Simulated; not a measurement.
Computed with DFT PBE, scalar-relativistic, plane waves, PAW. Settings: cutoff 420 eV, Γ-centred meshes spaced at most about 0.3 Å⁻¹, and about 0.25 Å⁻¹ or finer for metals (2π included), Gaussian smearing. No spin polarisation.

Temperature and zero-point effects are left out.

Two forms of B2Ru3 were relaxed alike.

1.

```xyz
5
Lattice="-1.4492 2.5029 3.7562 1.4492 -2.5029 3.7562 1.4492 2.5029 -3.7562" Properties=species:S:1:pos:R:3 pbc="T T T"
B     1.4492    1.5958    0.0000
B     0.0000    0.9071    3.7562
Ru    0.0000    0.0000    0.0000
Ru    0.0000    2.5029    1.3730
Ru    1.4492    0.0000    2.3832
```

2.

```xyz
5
Lattice="1.4091 0.8135 8.0209 -1.4091 0.8135 8.0209 0.0000 -1.6271 8.0209" Properties=species:S:1:pos:R:3 pbc="T T T"
B     0.0000    0.0000    9.5124
B     0.0000    0.0000   14.5503
Ru    0.0000    0.0000    0.0000
Ru    0.0000    0.0000   21.1796
Ru    0.0000    0.0000    2.8830
```

Question: Which would you expect to be lower, and how large is the difference?

Answer: Cell 2 is lower, by 20 meV/atom. Cell 1 has space group Immm (No. 71), 10.9 Å³/atom and no gap on its mesh; cell 2 has space group R-3m (No. 166), 11.0 Å³/atom and no gap. Counting B atoms around Ru (those within 1.25 times the shortest such distance or 1.15 times the sum of covalent radii, 1.27 where that leaves under three; a slash parts the counts of unlike sites), cell 1 has Ru 4 and cell 2 has Ru 3/6. Cell 1 holds B–B pairs (shortest 1.81 Å); in cell 2 the shortest B–B distance is 2.82 Å. In cell 1, B is surrounded by 1 B at 1.81 Å and 6 Ru at 2.16–2.19 Å; around Ru on a site of symmetry mmm lie 4 B at 2.16 Å; Ru on a site of symmetry mm2 is surrounded by 4 B at 2.19 Å. In cell 2, around B lie 6 Ru at 2.14–2.21 Å; around Ru on a site of symmetry -3m lie 6 B at 2.21 Å; Ru on a site of symmetry 3m is surrounded by 3 B at 2.14 Å. Both come from invented guesses. The lowest form computed isn't among them: it has space group P6_3/mmc (No. 194), 11.0 Å³/atom and lies 104 meV/atom below the best shown.

For metals, differences of a few meV/atom aren't resolved. Cells relaxed within their symmetry can be saddle points. Some types were kept out of the candidates beforehand, so the set may lack a known form.
